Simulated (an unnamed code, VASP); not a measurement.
MgO2: VASP beside the unnamed code

```xyz
6
Lattice="-2.0092 2.0092 2.3807 2.0092 -2.0092 2.3807 2.0092 2.0092 -2.3807" Properties=species:S:1:pos:R:3 pbc="T T T"
Mg    0.0000    0.0000    1.1903
Mg    0.0000    0.0000    3.5710
O     0.4980    2.5072    0.0000
O     1.5113   -0.4980    2.3807
O     1.5113    0.4980    0.0000
O     0.4980    1.5113    2.3807
```

Alike in both runs: functional PBE; k mesh 8 × 8 × 8; no spin polarisation.

The unnamed code relaxed the structure, and its values are those at the end. VASP's run is a single point on that final structure, the one shown.

|  | VASP | unnamed code |
| --- | --- | --- |
| version | VASP 6.6.1 | unnamed code |
| potentials or method | VASP PAW PBE potentials, release 64 (Mg, O) | scalar-relativistic, plane waves, PAW |
| plane-wave cutoff (eV) | 520 | 600 |
| occupations | gaussian, width 0.01 eV | fixed |
| valence electrons in the cell | 28 | 44 |

VASP gave:

* gap on the k mesh at the Fermi level (eV): 3.75
* least direct gap on the mesh (eV): 4.73
* rms of the force components (eV/Å): 0.114

Problem. Estimate the unnamed code's values.

Solution. gap on the k mesh at the Fermi level (eV): 3.80; least direct gap on the mesh (eV): 4.77; rms of the force components (eV/Å): 0.000.

The two sets of potentials don't hold the same shells in valence.

 A k mesh can miss the band edges.

Cost of the runs:

- unnamed code: 18 s of wall time on 2 threads of an Arm Neoverse V1, started by `dft run input.yaml --threads 2 --pin off --max-ram 6144MiB --backend cpu --events-out ev --progress --plain --runs-dir out`.

Each time is that of a single run on a shared host, so it is rough. The unnamed code's time covers its whole relaxation, of 6 steps. The unnamed code was a development build. These times show the scale of the cost.
